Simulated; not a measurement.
# Kick test of a cell of Ca2GeN2

It was reached by relaxing an invented guess, and it needn't be the stable form of this composition.

Level of theory: DFT PBE, scalar-relativistic, plane waves, PAW. Plane waves to 420 eV, a k mesh through Γ of 12×12×12 on the computed 5-atom cell and Gaussian smearing (0.10 eV); no spin polarisation.

The cell below (5 atoms, space group I4/mmm (No. 139)) is relaxed within its symmetry.

```
CELL_PARAMETERS angstrom
-1.77944 1.77944 6.25146
1.77944 -1.77944 6.25146
1.77944 1.77944 -6.25146
ATOMIC_POSITIONS crystal
Ca 0.65667 0.65667 0.00000
Ca 0.34333 0.34333 0.00000
Ge 0.00000 0.00000 0.00000
N 0.85062 0.85062 0.00000
N 0.14938 0.14938 0.00000
```

For the test a repeat of it with 10 atoms (edges 3.56, 6.74, 7.12 Å) was strained at random (σ = 1.5 % a component), the atoms were moved at random (σ = 0.10 Å), and all was relaxed again on a coarse 6×6×4 mesh (in the run’s order of axes) with 0.20 eV smearing, with no symmetry imposed.

Problem. What happens?

Solution. It doesn't return. The energy falls by 52 meV/atom on that mesh, the volume changes by 2.6 %, and the end has space group P-1 (No. 2) at a loose tolerance. Relaxed again on a 10×6×6 mesh with 0.10 eV smearing, the new structure lies 52 meV/atom below the first (mesh in the axes of the run's cell; the cell below is made exact in the group named). Space group P-1 (No. 2), triclinic, a = 3.694 Å, b = 6.618 Å, c = 7.229 Å, α = 105.6°, β = 92.3°, γ = 105.4°. Ca on its first site is surrounded by 3 N at 2.37–2.53 Å, 2 N at 2.72–2.82 Å and 4 Ge at 2.92–3.13 Å; Ca on its second site is surrounded by 5 N at 2.42–2.57 Å; Ge is surrounded by 2 N at 1.87–1.88 Å, 1 Ge at 2.63 Å and 4 Ca at 2.92–3.13 Å; N on its first site is surrounded by 1 Ge at 1.87 Å, 1 Ca at 2.37 Å and 3 Ca at 2.53–2.57 Å; 1 more site not described.

```yaml
crystal:
  lattice:
    - [3.69392, 0.00000, 0.00000]
    - [-1.75708, 6.38012, 0.00000]
    - [-0.29127, -2.09896, 6.91129]
  atoms:
    - { symbol: Ca, position: [0.83926, 0.16998, 0.41498] }
    - { symbol: Ca, position: [0.83911, 0.18933, 0.92626] }
    - { symbol: Ca, position: [0.16074, 0.83002, 0.58502] }
    - { symbol: Ca, position: [0.16089, 0.81067, 0.07374] }
    - { symbol: Ge, position: [0.44230, 0.49783, 0.31861] }
    - { symbol: Ge, position: [0.55770, 0.50217, 0.68139] }
    - { symbol: N, position: [0.67389, 0.78193, 0.30853] }
    - { symbol: N, position: [0.62112, 0.79262, 0.82984] }
    - { symbol: N, position: [0.32611, 0.21807, 0.69147] }
    - { symbol: N, position: [0.37888, 0.20738, 0.17016] }
```

Wall time of the runs, where recorded: PBE single point (10 atoms), 8.9 s; PBE cell relaxation (3 runs, 5 to 10 atoms), 47 s to 7 min each. They ran on one thread of AMD EPYC 9R45 (Zen 5). Launch command: `dft run input.yaml --threads 1 --pin off --max-ram 2560MiB --backend cpu --events-out ev --progress --plain --runs-dir out`. This isn't a like-for-like benchmark. The hosts were shared with other jobs. The program was a development build.
